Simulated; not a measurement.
Method: DFT PBE, scalar-relativistic, plane waves, PAW. Cutoff 420 eV, Γ-centred meshes of about 0.25 Å⁻¹ or finer for metals and 0.3 Å⁻¹ for insulators (2π included), Gaussian smearing. No spin polarisation.

These are static total energies at zero pressure.

Two relaxed structures of In2S:

A.

```
CELL_PARAMETERS angstrom
3.86810 0.00000 0.00000
-1.93405 3.34988 0.00000
0.00000 0.00000 12.74251
ATOMIC_POSITIONS crystal
In 0.66667 0.33333 0.39130
In 0.66667 0.33333 0.10870
In 0.33333 0.66667 0.89130
In 0.33333 0.66667 0.60870
S 0.33333 0.66667 0.25000
S 0.66667 0.33333 0.75000
```

B.

```
CELL_PARAMETERS angstrom
1.95322 1.12769 6.33080
-1.95322 1.12769 6.33080
0.00000 -2.25538 6.33080
ATOMIC_POSITIONS crystal
In 0.80221 0.80221 0.80221
In 0.99024 0.99024 0.99024
S 0.56632 0.56632 0.56632
```

Question: Which would you expect to be lower, and how large is the difference?

Answer: They are level within the accuracy (2 meV/atom apart, with B the lower in these runs). A has the anti-2H molybdenite type, space group P6_3/mmc (No. 194), 27.5 Å³/atom and no gap on its mesh; B has the anti-3R molybdenite type, space group R3m (No. 160), 27.9 Å³/atom and no gap. Counting S atoms around In (those within 1.25 times the shortest such distance or 1.15 times the sum of covalent radii; the shortest distance is added where it is long for a bond; a slash parts the counts of unlike sites), A has In 3 and B has In 3/3 from 2.9 Å. In A, around In lie 3 S at 2.87 Å; S has 6 In at 2.87 Å. In B, In on its first site is surrounded by 3 S at 2.92 Å; In on its second site has 3 S at 2.84 Å; S has 6 In at 2.84–2.92 Å. Both come from trial cells of a structure search, whose lowest cell (anti-cadmium iodide type, P-3m1, 26.8 Å³/atom) lies 27 meV/atom below the lower of the two.

The k mesh leaves some 4 meV/atom of noise in the energy of each metallic cell. Cells relaxed within their symmetry can be saddle points. Some candidate types were left out of the draw beforehand, so a known form may be missing.

Time and hardware: 3 of the runs behind this (PBE cell relaxation; inputs of 3 to 6 atoms) took 57 s to 4.1 min of wall time each, on one thread of Intel Xeon Platinum 8259CL (Skylake/Cascade Lake). Launch command: `dft run input.yaml --threads 1 --pin off --max-ram 2560MiB --backend cpu --events-out ev --progress --plain --runs-dir out`. The hosts were shared, and the program was a development build.
